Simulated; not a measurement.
## Structure optimisation: carbon, bcc

Theory: DFT, PBE, plane waves (420 eV) with PAW, scalar-relativistic.

k-point mesh 18×18×18, Fermi-Dirac smearing 0.1 eV, no spin polarisation. Cell and atoms relax.

Starting structure:

```
C
1.0
    -1.18262    1.18262    1.18262
     1.18262   -1.18262    1.18262
     1.18262    1.18262   -1.18262
C
1
Direct
  0.00000 0.00000 0.00000
```

Task: What cell does the relaxation end in?

Result: Im-3m with a = 2.374 Å; 6.69 Å³ per atom against 6.62 at the start (1.2 %).

Task: How much energy does the relaxation gain?

Result: 0.5 meV per atom.

Path of the relaxation (the plane waves are chosen anew near the end, which can shift the energy a little):

```tsv
step	E − E(final) (meV/atom)	V (Å³/atom)	P (GPa)	max force (eV/Å)
0	0.52	6.616	2.18	0.000
1	0.27	6.652	1.11	0.000
2	0.26	6.690	0.02	0.000
3	0.00	6.690	0.08	0.000
4	0.01	6.693	0.00	0.000
5	0.00	6.693	0.00	0.000
```

Cost: the PBE relaxation behind this took 7.5 s of wall time on one thread of Intel Xeon Platinum 8259CL (Skylake/Cascade Lake). The host was shared with other jobs. The program was a development build.
